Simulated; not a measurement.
# CaF2: band gap under strain

How does strain move the band edges of CaF2 built on the fluorite prototype, and do the functionals agree on it? States: -2.0 % biaxial strain in x and y, free along z; -1.0 % biaxial strain in x and y, free along z; +1.0 % biaxial strain in x and y, free along z.

Code: an electronic-structure code. PAW datasets, plane waves. Spin-unpolarised throughout; all numbers are computed.

### Step 1. The system as given

The unstrained cell was relaxed with r2SCAN; in each strained cell the atoms were relaxed again with r2SCAN. Names of k-points are those of the unstrained zone, where strain can split equivalent points. First state: -2.0 % biaxial strain in x and y, free along z.

Space group I4/mmm (No. 139), tetragonal; conventional cell a = 3.769 Å, c = 5.503 Å, 13.03 Å³ an atom. Around Ca lie 8 F at 2.33 Å; around F lie 4 Ca at 2.33 Å and 4 F at 2.67 Å.

The structure in full:

```cif
data_structure
_symmetry_space_group_name_H-M 'P 1'
_symmetry_Int_Tables_number 1
_cell_length_a 3.8308
_cell_length_b 3.8308
_cell_length_c 3.7692
_cell_angle_alpha 60.531
_cell_angle_beta 60.531
_cell_angle_gamma 58.938
_cell_volume 39.09
loop_
_atom_site_label
_atom_site_type_symbol
_atom_site_fract_x
_atom_site_fract_y
_atom_site_fract_z
_atom_site_occupancy
Ca1 Ca 0.00000 0.00000 0.00000 1
F1 F 0.25000 0.25000 0.25000 1
F2 F 0.75000 0.75000 0.75000 1
```

From earlier runs on the unstrained cell: PBE 7.38 eV, r2SCAN 8.03 eV, HSE06 9.45 eV, G0W0 10.50 eV (on its mesh); a = 5.439 Å.

### Step 2. -2.0 % biaxial strain in x and y, free along z: PBE

input.yaml reads:

```yaml
crystal:
  lattice:
    - [0.0, 2.6652011144, 2.7516668946]
    - [2.6652011144, 0.0, 2.7516668946]
    - [2.6652011144, 2.6652011144, 0.0]
  atoms:
    - { symbol: Ca, position: [0.0, 0.0, 0.0] }
    - { symbol: F, position: [0.25, 0.25, 0.25] }
    - { symbol: F, position: [0.75, 0.75, 0.75] }
kpoints:
  mp_grid: { grid: [8, 8, 8] }
  band_path:
    path:
      - [0.0, 0.0, 0.0]
      - [0.5, 0.0, 0.5]
      - [0.625, 0.25, 0.625]
      - [0.375, 0.375, 0.75]
      - [0.5, 0.5, 0.5]
      - [0.5, 0.25, 0.75]
      - [0.0, 0.5, 0.5]
    npoints: 1
hamiltonian:
  xc: pbe
scf:
  occupations: { method: fermi_dirac, width: 0.02 }
  n_extra_bands: 4
output:
  forces: true
  stress: true
  eigenvalues: true
```

On the command line:

```console
$ dft run input.yaml --threads 2 --pin off --max-ram 20275MiB --backend cpu --events-out ev --progress --plain --runs-dir out
```

Further steps of the session: -2.0 % biaxial strain in x and y, free along z: r2SCAN; -2.0 % biaxial strain in x and y, free along z: HSE06; -2.0 % biaxial strain in x and y, free along z: r2SCAN; -2.0 % biaxial strain in x and y, free along z: G0W0@PBE; -1.0 % biaxial strain in x and y, free along z: PBE; -1.0 % biaxial strain in x and y, free along z: r2SCAN; -1.0 % biaxial strain in x and y, free along z: HSE06; -1.0 % biaxial strain in x and y, free along z: r2SCAN; -1.0 % biaxial strain in x and y, free along z: G0W0@PBE; +1.0 % biaxial strain in x and y, free along z: PBE; +1.0 % biaxial strain in x and y, free along z: r2SCAN; +1.0 % biaxial strain in x and y, free along z: HSE06; +1.0 % biaxial strain in x and y, free along z: r2SCAN; +1.0 % biaxial strain in x and y, free along z: G0W0@PBE.

What does the calculation give?

**Answer**, as computed:

Least gap in eV (negative: overlap), with the change from the unstrained cell in brackets. G0W0 is on its own coarse mesh.

```
                                         state  volume change (%)           PBE        r2SCAN         HSE06           G0W0
-2.0 % biaxial strain in x and y, free along z               -2.8  7.46 (+0.08)  8.11 (+0.08)  9.55 (+0.10)  10.58 (+0.08)
-1.0 % biaxial strain in x and y, free along z               -1.4  7.43 (+0.05)  8.08 (+0.05)  9.51 (+0.06)  10.55 (+0.05)
+1.0 % biaxial strain in x and y, free along z               +1.5  7.23 (-0.15)  7.88 (-0.15)  9.29 (-0.16)  10.35 (-0.15)
```

In words: The largest move of the HSE06 gap in the table is -0.155 eV, under +1.0 % biaxial strain in x and y, free along z. PBE and HSE06 differ by 2.07 eV on the unstrained gap, and by at most 0.01 eV on its change: PBE follows the response to strain far better than the gap itself. No extrapolation in bands, cutoff or mesh was made for G0W0.

Run times: 19 timed runs behind this (inputs of 3 atoms) needed 0.9 to 19 s of wall time each (median 4.3 s), on 2 threads of AMD EPYC 7R13 (Zen 3), plus one NVIDIA H100 GPU for 8 of the runs. Of these: PBE single point (4 runs), 0.9 to 1.3 s each on 2 threads; r2SCAN single point (3 runs), 2.2 to 2.8 s each on 2 threads; HSE06 single point (4 runs), 13 to 16 s each on one NVIDIA H100 GPU, with 2 threads. This isn't a like-for-like benchmark. The hosts were shared with other jobs. The program was a development build.
